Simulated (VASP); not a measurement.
# Ni, self-consistent run: which settings are enough?

Ni, Fm-3m (no. 225), 1 atom in the cell. PBE; PAW potentials Ni (PBE set). VASP 6.6.1.

Wanted: energy within 1 meV/atom; moment within 0.1 μB.

What the run is for: comparing ways to reach the ground state.

POSCAR:
```
Ni
1.0
    0.0000000000      1.7375729330      1.7375729330
    1.7375729330      0.0000000000      1.7375729330
    1.7375729330      1.7375729330      0.0000000000
Ni
1
Direct
    0.0000000000      0.0000000000      0.0000000000
```

## Way to the ground state

| Way to the ground state | Energy less reference (meV/atom) | Moment (μB) | Time (s) |
|---|---|---|---|
| plain run (ALGO Normal) | 0.0 | 0.62 | 18 |
| PBE orbitals, then all bands at once (ALGO All, ISEARCH 1) (time of both runs) | 0.0 | 0.62 | 21 |
| PBE orbitals, then ALGO Normal (time of both runs) | 0.0 | 0.62 | 22 |
| ALGO Fast | 0.0 | 0.62 | 17 |
| all bands at once from scratch | 0.0 | 0.62 | 21 |
| PBE orbitals, then damped steps (TIME 0.2) (time of both runs) | 0.0 | 0.62 | 28 |
| PBE orbitals, then damped steps (TIME 0.5) (time of both runs) | 0.0 | 0.62 | 24 |
| linear mixing | 0.0 | 0.62 | 18 |
| slow linear mixing | 0.0 | 0.62 | 20 |
| more empty bands | 0.0 | 0.62 | 37 |
| mixer blind to the d or f shells (LMAXMIX 2) | 0.0 | 0.62 | 16 |

Chosen: plain run (ALGO Normal); no other choice that stays within the tolerance saves 30 % of the time.

## The input

INCAR:
```
GGA = PE
ISPIN = 2
MAGMOM = 1
LORBIT = 11
ISMEAR = 1
SIGMA = 0.1
LWAVE = F
LCHARG = F
ISIF = 2
NELM = 100
ALGO = Normal
PREC = Accurate
LASPH = T
LREAL = F
EDIFF = 1E-6
GGA_COMPAT = F
ENCUT = 400
LMAXMIX = 4
```

KPOINTS:
```
k-points
0
Gamma
  13 13 13
```

Commands:
```
cat potpaw_PBE.64/Ni/POTCAR > POTCAR
mpirun -np 1 vasp_std > vasp.out
```

The chosen input took VASP 6.6.1 18 s on 1 core (AMD EPYC 7R43 (Zen 3)), a shared host.
